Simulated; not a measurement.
Input

```yaml
crystal:
  lattice:
    - [3.6808463851, 0.0, 0.0]
    - [-1.8404231926, 3.187706477, 0.0]
    - [0.0, 0.0, 5.7206466204]
  atoms:
    - { symbol: "Y", position: [0.3333333333, 0.6666666667, 0.25] }
    - { symbol: "Y", position: [0.6666666667, 0.3333333333, 0.75] }
hamiltonian:
  xc: r2scan
  pseudopotentials:
    kind: paw
    paw:
      "Y": "pseudopotentials/Y.paw"
basis:
  ecutwfc: 500
  fft_grid_basis: typed
kpoints:
  mp_grid: { grid: [10, 10, 6], shift: [0, 0, 0] }
magnetization:
  spin_polarized: false
scf:
  occupations: { method: cold, width: 0.01 }
  lower_state_search: "off"
output:
  stress: true
```

and its output:

```
Engine: dft, aarch64-unknown-linux-gnu
Pseudopotentials: kind: paw
Pseudopotential: Y, paw, valence charge 11, recommended cutoff 500 eV (meta_gga) 
Functional definition: r2SCAN
  parameter k0 = 0.174
  parameter k1 = 0.065
  parameter a1 = 4.9479
  exchange = r2scan_x(k0 = k0, k1 = k1, a1 = a1)
  correlation = r2scan_c
Crystal: 2 atoms, lattice volume = 67.123 Å³
Basis set: ecut = 500 eV, 1701 PW (Γ), exchange–correlation on 108×108×180 points (64 copies of the dense FFT grid, shifted against one another)
Bands: 15, of which v1, the nominal top of the filled ones, is band 11 counted from 1 (10 counted from 0)
Symmetry: 24 space group operations
Space group: P63/mmc (ITA 194), of the structure as read, at distance tolerance 4.1e-5 Å
k-points: 56 of 600
Non-local potential: Y, projectors of the file, l = 0: 3, l = 1: 2, l = 2: 2, l = 3: 1
PAW form: soft (Blöchl's): semilocal exchange-correlation on the pseudo side does not see the compensation charge
PAW frozen core: Y, regenerated for the run's functional (the file was generated under x = pbe(κ = 0.804, μ = 0.2195149727645171), c = pbe(β = 0.06672455060314922))
PAW one-centre angular grid: Y, 590 points (default); XC on 160 Gauss nodes
Initial density: superposition of atomic densities (neutral atoms: chi_scale 0, normalization atom), corrected by the library's trained network
Initial wavefunctions: pseudopotential atomic-orbital guess
Functional: x = r2scan, c = r2scan; τ floored in thin density (d = 2e-4 eV/Å³)
SCF iter   1: F=—  HF=-7719.365881 eV  |F-HF|=—  |Δ(HF+E_count)|=         —  Δρ=5.13e-3  dr2=1.64e-2  dr2_τ=3.10e-3  ethr=1.77e-3  ⟨swp⟩=5.1  Hψ=3850  notcnv=0
SCF iter   2: F=—  HF=-7719.414987 eV  |F-HF|=—  |Δ(HF+E_count)|=   4.91e-2  S|Δr|=    0.00e0  Δρ=3.35e-3  dr2=7.05e-3  dr2_τ=2.15e-4  ethr=7.46e-5  ⟨swp⟩=2.5  Hψ=1951  notcnv=0  defer=25
SCF iter   3: F=—  HF=-7719.416688 eV  |F-HF|=—  |Δ(HF+E_count)|=   1.70e-3  S|Δr|=    0.00e0  Δρ=4.99e-4  dr2=2.05e-4  dr2_τ=3.94e-5  ethr=3.21e-5  ⟨swp⟩=2.2  Hψ=1449  notcnv=0  defer=25
SCF iter   4: F=—  HF=-7719.416832 eV  |F-HF|=—  |Δ(HF+E_count)|=   1.44e-4  S|Δr|=    0.00e0  Δρ=1.70e-4  dr2=1.32e-5  dr2_τ=6.75e-7  ethr=9.30e-7  ⟨swp⟩=2.1  Hψ=1442  notcnv=0  defer=25
SCF iter   5: F=—  HF=-7719.416832 eV  |F-HF|=—  |Δ(HF+E_count)|=   5.23e-7  S|Δr|=    0.00e0  Δρ=1.64e-5  dr2=1.54e-7  dr2_τ=6.15e-8  ethr=6.01e-8  ⟨swp⟩=2.4  Hψ=1192  notcnv=0  defer=25
SCF iter   6: F=-7719.416832 eV  HF=-7719.416832 eV  |F-HF|=7.61e-9  |Δ(HF+E_count)|=   1.31e-7  S|Δr|=    0.00e0  Δρ=5.68e-6  dr2=2.86e-8  dr2_τ=1.59e-9  ethr=4.55e-10  ⟨swp⟩=4.0  Hψ=2575  notcnv=0
SCF 1 converged in 6 iterations: F = -7719.416832 eV  dr2 = 2.86e-8
SCF converged after 6 iterations
Stability not checked: this state was not tested for a lower state beside it, because cold or Methfessel-Paxton smearing, or corrected tetrahedra, fill the levels in a way that the test cannot read (fill_not_monotonic; see scf.lower_state_search)
Free energy (F): -7719.416832 eV
Harris-Foulkes:  -7719.416832 eV  (|F-HF|=7.61e-9)
Internal energy: -7719.416907 eV  (E = F + TS)
E sigma→0 (E₀):  -7719.416857 eV
Entropy (-TS):   0.000075 eV (0.038 meV/atom)
Fermi energy:    9.100907 eV
Step filling:    the computed levels leave a gap of 0.0232 eV = 2.3 smearing widths at the electron count; against every level under it full and every level over it empty, smearing changes F+E_penalty+E_count by +0.067 meV and its σ→0 estimate by +0.042 meV
--- Per-component energies (eV) ---
  E_band       = -266.056682
  E_kinetic    = 607.124395
  E_local      = -1241.431168  (includes V_loc(G=0)·N_el)
  E_nonlocal   = 99.662192
  E_hartree    = 392.660626
  E_xc         = -334.325091
  E_vxc        = -441.753916  (∫ρ·V_xc dr)
  E_paw        = -5683.263249  (= ΣΔE_a)
  E_vpaw       = -99.166894  (= ΣTr[D̂ρ^β])
  E_aug_tail   = 0.000006  (compensation charges beyond the density's cutoff)
  E_vtau       = 24.186537  (kinetic-family band-sum trace: ∫τ·v_τ [+ j·A + Jᵃ·Aᵃ] dr)
  E_ewald      = -1559.536710
  E_core_change = -0.307907  (= ΣΔE_core)
  E_smearing   = 0.000075  (= −TS)
  E_closure    = -0.000000  (closes the sum)
  Σ components = -7719.416832   (vs F -7719.416832, Δ=0.00e0)
--- Stress (GPa, compression-positive) ---
       -0.065655      -0.000000       0.000000
       -0.000000      -0.065655       0.000000
        0.000000       0.000000      -0.767898
  P = ⅓ Tr σ = -0.2997 GPa (-2.997 kbar)
```

Launched by

```sh
dft run input.yaml --threads 2 --pin off --max-ram 5120MiB --backend cpu --events-out ev --progress --plain --runs-dir out
```

On 2 threads of Arm Neoverse V2 (shared host) this took about 22 s of wall time and 35 s of CPU time, with 0.48 GiB at the peak.
